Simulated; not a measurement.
TiTe under changes of volume

One of the cells (23.938 Å³/atom); the others are scaled copies at fixed shape and fractional positions:

```xyz
2
Lattice="3.6311 0.0000 0.0000 0.0000 3.6311 0.0000 0.0000 0.0000 3.6311" Properties=species:S:1:pos:R:3 pbc="T T T"
Ti    0.0000    0.0000    0.0000
Te    1.8155    1.8155    1.8155
```

The cell comes from a database or a generator and needn't be the stable form of this composition.

- Program: an electronic-structure code
- Functional: PBE
- Potentials or basis: built-in PAW
- Cutoff: 420 eV (not typed: the program's choice for these potentials)
- k mesh: 7 × 7 × 7
- Occupations: fermi-dirac, width 0.05 eV
- Spin: no spin polarisation

```csv
volume (Å³/atom),energy over the lowest point (meV/atom),pressure (GPa)
22.501,0.00,-8.2
22.980,26.10,-9.3
23.459,55.29,-10.2
23.938,87.17,-11.1
24.416,121.38,-11.8
24.895,157.61,-12.4
25.374,?,?
```

Q: What does the run at 25.374 Å³/atom give?

A: Energy over the lowest point 195.59 meV/atom; pressure -12.9 GPa.

Worked out: A Birch-Murnaghan fit of order 3 (a polynomial in V^(-2/3)) to the other rows has no minimum within the range. It gives 195.62 meV/atom at 25.374 Å³/atom, against the run's 195.59, and -dE/dV = -13.0 GPa, against -12.9.

Energies are extrapolated to zero smearing.

Cost: 7 timed runs behind this (PBE single point; inputs of 2 atoms) took 0.75 to 1.2 s of wall time each (median 0.92 s), on one thread of Intel Xeon at 2.3 GHz. Launch command: `dft run input.yaml --threads 1 --pin off --max-ram 3584MiB --backend cpu --events-out ev --progress --plain --runs-dir out`. The hosts were shared with other jobs. The program was a development build.
